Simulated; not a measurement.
# From PBE to G0W0: In2O3 (R-3c), part 2 of 3

Wanted: the gap of In2O3 (R-3c) with a many-body correction, and the time that it takes.

PBE, then G0W0 on it, plane waves, PAW. Known limits of the many-body steps: finite bands, screening cutoff and k mesh; no spin-orbit coupling in G0W0; d shells not analysed.

So far. Step 2 (Bands along the symmetry lines): Over mesh and path the gap is 1.301 eV, from k = (0.300, 0.000, 0.000) to k = Γ. The least direct gap found is 1.344 eV, at k = Γ. On the 6×6×6 mesh alone the same run gives 1.303 eV, so that mesh misses an edge of PBE: 1.303 − 1.301 = +0.002 eV. The pressure in this cell is 8 GPa; the cell is kept.

## 3. One-shot GW

G0W0 replaces the xc potential by a self-energy built once from the orbitals of the start. Levels are corrected in the window of bands that the input names, at points of the mesh.

This step: G0W0 on PBE, plane waves, PAW.

Contents of input.yaml:

```yaml
crystal:
  lattice:
    - [2.7435, 1.5839604635, 4.8366666667]
    - [-2.7435, 1.5839604635, 4.8366666667]
    - [0.0, -3.167920927, 4.8366666667]
  atoms:
    - { symbol: In, position: [0.35731, 0.35731, 0.35731] }
    - { symbol: In, position: [0.14269, 0.14269, 0.14269] }
    - { symbol: In, position: [0.64269, 0.64269, 0.64269] }
    - { symbol: In, position: [0.85731, 0.85731, 0.85731] }
    - { symbol: O, position: [0.548, 0.952, 0.25] }
    - { symbol: O, position: [0.25, 0.548, 0.952] }
    - { symbol: O, position: [0.952, 0.25, 0.548] }
    - { symbol: O, position: [0.452, 0.048, 0.75] }
    - { symbol: O, position: [0.75, 0.452, 0.048] }
    - { symbol: O, position: [0.048, 0.75, 0.452] }
kpoints:
  mp_grid: { grid: [4, 4, 4] }
hamiltonian:
  xc: pbe
scf:
  occupations: { method: fixed }
gw:
  n_empty_bands: 526
  ecut_chi: 150.0
  qp_bands: [v3, c3]
  qp_kpoints: band_edges
  screening: { model: contour_deformation }
```

Started as:

```console
$ dft run input.yaml --threads 3 --pin off --max-ram 64512MiB --backend cuda --events-out ev --progress --plain --runs-dir out --devices 1 --max-vram 24GiB  # rebuilt from the run's record
```

Numbers of over 12 decimals in the logs are rounded to 6 here.

Log:

```text
GPUs: using 1 of 1 available (devices: 1).
[...]
GPU FFT provider: cuFFT
GPU libraries: cuBLAS 13.8.1, cuFFT 12.4.0, cuSOLVER 12.3.2
Crystal: 10 atoms, lattice volume = 126.109 Å³
Basis set: ecut = 420 eV, 2453 PW (Γ)
Bands: 54, of which v1, the nominal top of the filled ones, is band 44 counted from 1 (43 counted from 0)
Symmetry: 12 space group operations
[...]
k-points: 13 of 64
[...]
GPU buffer pool allocated for 64000 grid points (all kernels)
[...]
SCF iter   1: F=—  HF=-25796.293230 eV  |F-HF|=—  |Δ(HF+E_count)|=         —  Δρ=9.54e-4  dr2=3.77e-4  ethr=1.77e-3  ⟨swp⟩=4.9  Hψ=2472  notcnv=0  defer=99
[...]
SCF iter   6: F=-25796.294317 eV  HF=-25796.294317 eV  |F-HF|=6.98e-9  |Δ(HF+E_count)|=   1.27e-7  Δρ=3.42e-6  dr2=1.39e-8  ethr=1.14e-10  ⟨swp⟩=8.7  Hψ=2439  notcnv=0
SCF 1 converged in 6 iterations: F = -25796.294317 eV  dr2 = 1.39e-8
[...]
NSCF: frozen V_eff on 13 k-points
the band table was solved once the SCF had ended and its energy, with any forces and stress, was formed, with the checks that follow a solve (2616 applications of the Hamiltonian). They found nothing against the state; the energy, forces and stress were not computed again (output.eigenvalues in the input reference)
[...]
G₀W₀ screening: q 1/13
[... further progress lines ...]
[...]
SCF converged after 6 iterations
Free energy (F): -25796.294317 eV
[...]
Internal energy: -25796.294317 eV  (E = F + TS)
E sigma→0 (E₀):  -25796.294317 eV
Fermi energy:    8.988424 eV
[...]
--- Band table (eV; the first three rows and the last of 13) ---
  k-point 0: bands = [... 40 lower, 8.7280, 8.7280, 8.9541, 8.9541, 10.2976, 14.6122, 15.3066, 16.3633, ... 6 higher]
  k-point 1: bands = [... 40 lower, 8.5901, 8.6048, 8.8252, 8.9884, 11.8766, 15.0372, 15.1239, 15.7523, ... 6 higher]
  k-point 2: bands = [... 40 lower, 8.2434, 8.2434, 8.9324, 8.9324, 13.9921, 13.9921, 14.9342, 14.9342, ... 6 higher]
  k-point 12: bands = [... 40 lower, 8.8059, 8.8059, 8.8059, 8.8059, 13.4382, 13.4382, 16.2232, 16.2232, ... 6 higher]
--- G₀W₀: contour deformation, 7 samples at zero and on the imaginary axis and 3 off it, 64 q-points, 526 empty bands' worth ---
  eigenvalues of the whole cell's RPA ε∞ on this k-mesh (on a slab, of 1 + 4πα/V) = 4.9244, 5.0702, 5.0702; static W/v taken at q = 0 is 0.199079
  bands read: the sum over 570 bands ends inside a degenerate multiplet in 1 slot, whose members it reads at an even weight; the widest, k=0: bands 570 to 571 (counted from 1) at 1/2 each
  gw.qp_kpoints: band_edges: 13 of 13 stored k-points solved, in 1 pass; an edge of the gap read off the rows below is read off those points alone
    ik  band        ε_KS         Σx   Σc(E_QP)       V_xc       Z   E_QP_lin       E_QP  E_QP is
     0    42      8.7280   -26.5821     4.5645   -21.3427  0.7372     8.0422     8.0532  root
     0    43      8.9541   -27.5722     4.3484   -22.5533  0.7444     8.2736     8.2837  root
     0    44      8.9541   -27.5722     4.3484   -22.5533  0.7444     8.2736     8.2837  root
     0    45     10.2976   -12.3937    -3.3367   -16.1400  0.8165    10.7092    10.7072  root
     0    46     14.6122    -9.2370    -4.4120   -14.2515  0.8087    15.2211    15.2146  root
     0    47     15.3066   -12.9607    -4.6592   -18.5615  0.7891    16.2694    16.2482  root
     1    42      8.6048   -26.9161     4.3532   -21.8703  0.7422     7.9008     7.9121  root
     1    43      8.8252   -26.7090     4.6536   -21.3751  0.7360     8.1337     8.1448  root
     1    44      8.9884   -26.9149     4.6314   -21.6165  0.7372     8.3110     8.3215  root
     1    45     11.8766   -14.3366    -3.0089   -17.9110  0.7961    12.4465    12.4420  root
     1    46     15.0372   -12.4678    -4.5576   -17.8949  0.7942    15.9232    15.9067  root
     1    47     15.1239   -11.4160    -4.4968   -16.7153  0.7901    15.9405    15.9264  root
     2    42      8.2434   -26.3265     4.4521   -21.1710  0.7371     7.5271     7.5399  root
     2    43      8.9324   -26.9241     4.6137   -21.6347  0.7375     8.2459     8.2568  root
     2    44      8.9324   -26.9241     4.6137   -21.6347  0.7375     8.2459     8.2568  root
     2    45     13.9921   -13.7218    -3.8934   -18.4211  0.7834    14.8125    14.7980  root
     2    46     13.9921   -13.7218    -3.8934   -18.4211  0.7834    14.8125    14.7980  root
     2    47     14.9342   -11.6361    -4.5116   -16.9351  0.7972    15.7341    15.7215  root
     3    42      8.7013   -26.9988     4.4766   -21.8271  0.7403     7.9947     8.0062  root
     3    43      8.7469   -26.5154     4.7006   -21.1168  0.7348     8.0368     8.0489  root
     3    44      8.9328   -27.3357     4.4055   -22.2725  0.7423     8.2653     8.2751  root
     3    45     12.1911   -14.4806    -3.0670   -18.1475  0.7934    12.7964    12.7911  root
     3    46     15.1071   -12.6055    -4.5791   -18.0690  0.7919    16.0088    15.9915  root
     3    47     15.1425   -11.4237    -4.4773   -16.7003  0.7891    15.9560    15.9419  root
     4    42      8.7381   -26.7984     4.5348   -21.5686  0.7387     8.0314     8.0431  root
     4    43      8.7661   -26.9376     4.5584   -21.6914  0.7383     8.0669     8.0782  root
     4    44      8.8521   -26.9949     4.5096   -21.8021  0.7397     8.1581     8.1690  root
     4    45     13.6904   -13.7772    -3.7714   -18.3134  0.7870    14.4670    14.4552  root
     4    46     14.7344   -12.7102    -4.3392   -17.8868  0.7876    15.5854    15.5717  root
     4    47     15.1126   -12.5697    -4.4205   -17.8456  0.7825    15.9834    15.9680  root
     5    42      8.8333   -26.9111     4.6291   -21.5936  0.7372     8.1336     8.1449  root
     5    43      8.8463   -27.0643     4.4471   -21.9501  0.7407     8.1689     8.1792  root
     5    44      8.9761   -26.9334     4.5815   -21.6894  0.7380     8.3034     8.3136  root
     5    45     13.2430   -13.8481    -3.5941   -18.1703  0.7896    13.9810    13.9711  root
     5    46     14.6728   -12.0744    -4.4066   -17.2726  0.7966    15.4765    15.4643  root
     5    47     14.9325   -12.6701    -4.4206   -17.9439  0.7856    15.8000    15.7857  root
     6    42      8.6598   -27.0696     4.3559   -22.0222  0.7428     7.9572     7.9685  root
     6    43      8.9122   -27.1809     4.4575   -22.0645  0.7410     8.2434     8.2534  root
     6    44      8.9574   -27.0591     4.5772   -21.8141  0.7386     8.2793     8.2897  root
     6    45     14.2279   -13.7963    -4.0977   -18.7174  0.7853    15.0659    15.0514  root
[...]
11    42      8.6272   -26.7007     4.5980   -21.3920  0.7370     7.9040     7.9165  root
    11    43      8.8357   -27.0226     4.5301   -21.8053  0.7395     8.1374     8.1486  root
    11    44      8.8357   -27.0226     4.5301   -21.8053  0.7395     8.1374     8.1486  root
    11    45     14.6151   -13.4475    -4.2342   -18.5409  0.7827    15.4890    15.4743  root
    11    46     14.6151   -13.4475    -4.2342   -18.5409  0.7827    15.4890    15.4743  root
    11    47     14.9935   -12.7396    -4.3358   -17.9286  0.7810    15.8616    15.8468  root
    12    42      8.8059   -26.9404     4.5134   -21.7496  0.7389     8.1177     8.1285  root
    12    43      8.8059   -26.9404     4.5134   -21.7496  0.7389     8.1177     8.1285  root
    12    44      8.8059   -26.9404     4.5134   -21.7496  0.7389     8.1177     8.1285  root
    12    45     13.4382   -13.2560    -3.6854   -17.6445  0.7903    14.1510    14.1413  root
    12    46     13.4382   -13.2560    -3.6854   -17.6445  0.7903    14.1510    14.1413  root
    12    47     16.2232   -13.2848    -5.0210   -19.3480  0.7705    17.2970    17.2654  root
```

Run time: 31 s. Hardware: 1 × NVIDIA H100 80GB HBM3 (shared by 3 runs) with 3 threads of AMD EPYC 7R13 (Zen 3), shared host; peak memory 2.3 GiB.

This step gave:

```
bands summed                                    : 570
RPA ε∞ on this mesh (eigenvalues)               : 4.924, 5.070, 5.070
plane waves in the screening matrix             : 543
q-points in the mesh                            : 64
G0W0 gap over the corrected points              : 2.386 eV
k of the valence top                            : 0, 0, 0.25
k of the conduction bottom                      : 0, 0, 0
starting gap on the mesh                        : 1.309 eV
Z at the valence top                            : 0.7372
Z at the conduction bottom                      : 0.8165
least direct G0W0 gap over the corrected points : 2.424 eV
```

Over all 13 irreducible mesh points the G0W0 gap is 2.386 eV, from k = (0.000, 0.000, 0.250) to k = Γ. The PBE gap of this run on the mesh is 1.309 eV. The two states that bound the G0W0 gap lie that far apart at the start, so the correction of the gap is 2.386 − 1.309 = +1.077 eV. The start of this run differs from the step before in mesh (6×6×6 and 4×4×4).

Labels follow the order of the start: v1 is the top filled band, c1 the lowest empty one; levels that stay degenerate share a row, the window can cut a multiplet, doubted levels are not marked in this list, bands outside the window were not corrected, and the list may be a part of the corrected levels. Levels before and after the correction, in eV, zero at the valence-band top of each column:

```
           conduction bottom  valence top
Kohn-Sham               1.31         0.00
     G0W0               2.39         0.00
```

```
                   level  occupation  energy (eV)
Kohn-Sham           Γ v3           2       -0.260
Kohn-Sham        Γ v2-v1           2       -0.034
Kohn-Sham           Γ c1           0        1.309
Kohn-Sham           Γ c2           0        5.624
Kohn-Sham           Γ c3           0        6.318
Kohn-Sham  (0 0 0.25) v3           2       -0.384
Kohn-Sham  (0 0 0.25) v2           2       -0.163
Kohn-Sham  (0 0 0.25) v1           2        0.000
Kohn-Sham  (0 0 0.25) c1           0        2.888
Kohn-Sham  (0 0 0.25) c2           0        6.049
Kohn-Sham  (0 0 0.25) c3           0        6.135
     G0W0           Γ v3           2       -0.268
     G0W0        Γ v2-v1           2       -0.038
     G0W0           Γ c1           0        2.386
     G0W0           Γ c2           0        6.893
     G0W0           Γ c3           0        7.927
     G0W0  (0 0 0.25) v3           2       -0.409
     G0W0  (0 0 0.25) v2           2       -0.177
     G0W0  (0 0 0.25) v1           2        0.000
     G0W0  (0 0 0.25) c1           0        4.120
     G0W0  (0 0 0.25) c2           0        7.585
     G0W0  (0 0 0.25) c3           0        7.605
```

The parts of the quasiparticle energy for the two states that bound the G0W0 gap, in eV on the run's own scale (QP = start + Σx + Σc − Vxc, with Σc at the quasiparticle energy):

```
             edge                      k  band   start       Σx      Σc      Vxc      Z      QP
      valence top  (0.000, 0.000, 0.250)    44   8.988  −26.915   4.631  −21.616  0.737   8.322
conduction bottom                      Γ    45  10.298  −12.394  −3.337  −16.140  0.817  10.707
```

[end of part 2 of 3]

[Paths, hosts, dates, memory and timing lines, banners, echoed tables and standing remarks are left out of the program output.]

[Logs are printed without paths, hosts, clocks, repeated set-up lines and the standing remarks that a program may print on its own settings, such as how far it seeks lower states.]

[Runs of the session that timed out or met a known fault of the program may be left out.]

[Cells called generated may have been cut or substituted from an entry of the Crystallography Open Database or the Materials Project.]

[Hosts, paths, dates, database ids (printed as entryN), source tags and the programs' standing remarks are cut or masked in the printed files.]

[Where an RPA ε∞ is given, it is that of the G0W0 mesh and is not shown converged in it. Names of k-points follow the symmetry that the program found, which can be lower than the space group named. Band edges on a path are those of the sampled points; other points can move an edge, and change direct to indirect where valleys lie close.]

[Hybrid gaps are those of their k-mesh and are not shown converged in it.]
